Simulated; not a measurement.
**ZrTi$_{2}$O$_{6}$ (P-3m1) at 3 levels of theory**

One geometry, relaxed with PBE; plane waves with PAW potentials, scalar-relativistic. No spin polarisation. +U rows take U_eff Ti 4.00 eV on the d shells. Gaps are the least over mesh and band path; pressure is positive in compression.

```
Zr Ti O
1.0
     3.51990    0.00000    0.00000
    -1.75995    3.04832    0.00000
     0.00000    0.00000    8.39471
Zr Ti O
1 2 6
Direct
  0.00000 0.00000 0.50000
  0.66667 0.33333 0.84427
  0.33333 0.66667 0.15573
  0.00000 0.00000 0.76752
  0.33333 0.66667 0.40693
  0.66667 0.33333 0.07961
  0.66667 0.33333 0.59307
  0.00000 0.00000 0.23248
  0.33333 0.66667 0.92039
```

| level | cutoff (eV) | k mesh | gap (eV) | pressure (GPa) |
| --- | --- | --- | --- | --- |
| PBE | 420 | 12×12×4 | 1.57 | 0.0 |

Problem. What comes out on the same cell with r2SCAN, PBE+U?

Solution.
| level | cutoff (eV) | k mesh | gap (eV) | pressure (GPa) |
| --- | --- | --- | --- | --- |
| r2SCAN | 500 | 12×12×4 | 1.92 | -5.2 |
| PBE+U | 420 | 12×12×4 | 2.32 | 2.6 |

It was reached by relaxing an invented guess, and it needn't be the stable form of this composition.

Wall times with 9 atoms in the input, where recorded: PBE cell relaxation, 2.3 min; PBE single point, 4.9 min; PBE+U single point, 5.5 min; r2SCAN single point, 6.6 min. They ran on one thread of Intel Xeon at 2.5 GHz (Skylake/Cascade Lake). Each time covers all that its run computed. The hosts were shared with other jobs. The program was a development build.
